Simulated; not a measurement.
## MoS2 with oxygen replacing S: Gradients around a point defect

Defect: oxygen replacing S, neutral cell, 24 atoms; a supercell of MoS2 (space group P6_3/mmc) built from a COD entry, with the ions relaxed around the defect (PBE).

Space group P3m1 (No. 156); a = 6.3380, c = 12.3240 Å, γ = 120.00°.

| site | Wyckoff | site symmetry | x | y | z |
| --- | --- | --- | --- | --- | --- |
| Mo1 | 1a | 3m. | 0.0000 | 0.0000 | 0.2497 |
| Mo2 | 3d | .m. | 0.0001 | 0.5000 | 0.2502 |
| Mo5 | 3d | .m. | 0.1613 | 0.8387 | 0.7469 |
| Mo8 | 1c | 3m. | 0.6667 | 0.3333 | 0.7462 |
| O | 1a | 3m. | 0.0000 | 0.0000 | 0.6577 |
| S10 | 3d | .m. | 0.0004 | 0.5002 | 0.6197 |
| S13 | 3d | .m. | 0.1669 | 0.8331 | 0.1233 |
| S16 | 1c | 3m. | 0.6667 | 0.3333 | 0.1234 |
| S17 | 1a | 3m. | 0.0000 | 0.0000 | 0.8800 |
| S18 | 3d | .m. | 0.0041 | 0.5021 | 0.8716 |
| S21 | 3d | .m. | 0.1662 | 0.8338 | 0.3769 |
| S24 | 1c | 3m. | 0.6667 | 0.3333 | 0.3769 |

One atom of each set is listed.

The numbers come from a DFT calculation (r2SCAN, plane waves and PAW, scalar-relativistic, 500 eV cutoff, Γ-centred 4×4×2 k-points, Fermi–Dirac smearing 0.01 eV).

Conventions: |V_zz| ≥ |V_yy| ≥ |V_xx|, η = (V_xx − V_yy)/V_zz, C_Q = eQV_zz/h.

Moments used: Q(17O) = -25.58 mb; Q(95Mo) = -22.00 mb; Q(33S) = -69.40 mb.

The last gradient column comes from a run on the pure host: its own cell of 6 atoms at the same lattice, r2SCAN, 12×12×3 k-points, ions relaxed with PBE. Small differences can come from the two k-meshes. The host run has forces up to 0.2 eV/Å, so its positions are off equilibrium and its gradients hang on them.

Q: What gradients do the nuclei at and around the defect feel?

A: The run is not spin-polarised.

```json
{"site": "O", "atoms alike": "1", "distance (Å)": "0.00", "to the next image (Å)": "6.34", "V_zz (10²¹ V/m²)": "-5.71", "η": "0.00", "C_Q (MHz)": "3.53", "V_zz (η) in the pure host": "S -5.38 (0.00)"}
{"site": "Mo5", "atoms alike": "3", "distance (Å)": "2.08", "to the next image (Å)": "5.01", "V_zz (10²¹ V/m²)": "-7.09", "η": "0.00", "C_Q (MHz)": "3.77", "V_zz (η) in the pure host": "-7.71 (0.00)"}
{"site": "S17", "atoms alike": "1", "distance (Å)": "2.74", "to the next image (Å)": "6.90", "V_zz (10²¹ V/m²)": "-6.14", "η": "0.00", "C_Q (MHz)": "10.3", "V_zz (η) in the pure host": "-5.38 (0.00)"}
{"site": "S10", "atoms alike": "3", "distance (Å)": "3.20", "to the next image (Å)": "3.20", "V_zz (10²¹ V/m²)": "-4.89", "η": "0.37", "C_Q (MHz)": "8.21", "V_zz (η) in the pure host": "-5.38 (0.00)"}
{"site": "Mo8", "atoms alike": "1", "distance (Å)": "3.82", "to the next image (Å)": "3.82", "V_zz (10²¹ V/m²)": "-7.45", "η": "0.00", "C_Q (MHz)": "3.97", "V_zz (η) in the pure host": "-7.71 (0.00)"}
{"site": "S21", "atoms alike": "3", "distance (Å)": "3.91", "to the next image (Å)": "5.95", "V_zz (10²¹ V/m²)": "-5.49", "η": "0.01", "C_Q (MHz)": "9.22", "V_zz (η) in the pure host": "-5.38 (0.00)"}
{"site": "S18", "atoms alike": "3", "distance (Å)": "4.12", "to the next image (Å)": "4.12", "V_zz (10²¹ V/m²)": "-6.16", "η": "0.22", "C_Q (MHz)": "10.3", "V_zz (η) in the pure host": "-5.38 (0.00)"}
{"site": "Mo1", "atoms alike": "1", "distance (Å)": "5.03", "to the next image (Å)": "7.30", "V_zz (10²¹ V/m²)": "-7.73", "η": "0.00", "C_Q (MHz)": "4.11", "V_zz (η) in the pure host": "-7.71 (0.00)"}
{"site": "S24", "atoms alike": "1", "distance (Å)": "5.04", "to the next image (Å)": "5.04", "V_zz (10²¹ V/m²)": "-5.26", "η": "0.00", "C_Q (MHz)": "8.83", "V_zz (η) in the pure host": "-5.38 (0.00)"}
{"site": "Mo2", "atoms alike": "3", "distance (Å)": "5.94", "to the next image (Å)": "5.94", "V_zz (10²¹ V/m²)": "-7.67", "η": "0.00", "C_Q (MHz)": "4.08", "V_zz (η) in the pure host": "-7.71 (0.00)"}
{"site": "S16", "atoms alike": "1", "distance (Å)": "6.81", "to the next image (Å)": "6.81", "V_zz (10²¹ V/m²)": "-5.39", "η": "0.00", "C_Q (MHz)": "9.04", "V_zz (η) in the pure host": "-5.38 (0.00)"}
```

The nearest sites are listed, then the nearest (where missing) and the farthest of each element: 11 of 12 sites, with |V_zz| up to 5.37 on the others.

Against the pure host, among the host's own atoms, the gradient tensor moves most on S10 at 3.20 Å, by 1.15 along its most changed direction (V_zz from -5.38 to -4.89); on S16, the farthest listed (6.81 Å), it moves by 0.01.

The impurity has 3 Mo at 2.08 Å. It stands 0.4 Å off the host's site.

The defect repeats with the cell of 24 atoms, so it feels its images. S10, Mo8, S18, S24, Mo2 and S16 lie about as near to a second image as to the first, so V_zz and η there (zeros too) aren't those beside a lone defect. The relaxation keeps the site symmetry 3m of the start, so the impurity can move only along its axis; a start off the site could end lower. Without spin–orbit coupling (the program notes it for Mo) the gradients can shift by some per cent, and by up to a factor of two as the program warns. At these positions the forces reach 0.3 eV/Å with r2SCAN.

Time and hardware: of two timed runs behind this (inputs of 6 to 24 atoms), the shorter needed 2.2 min of wall time and the longer 2.5 min, on one thread of Arm Neoverse N1 or Arm Neoverse V2. Launch command: `dft run input.yaml --threads 1 --pin off --max-ram 3072MiB --backend cpu --events-out ev --progress --plain --runs-dir out`. The machines were shared, and the program was a development build.
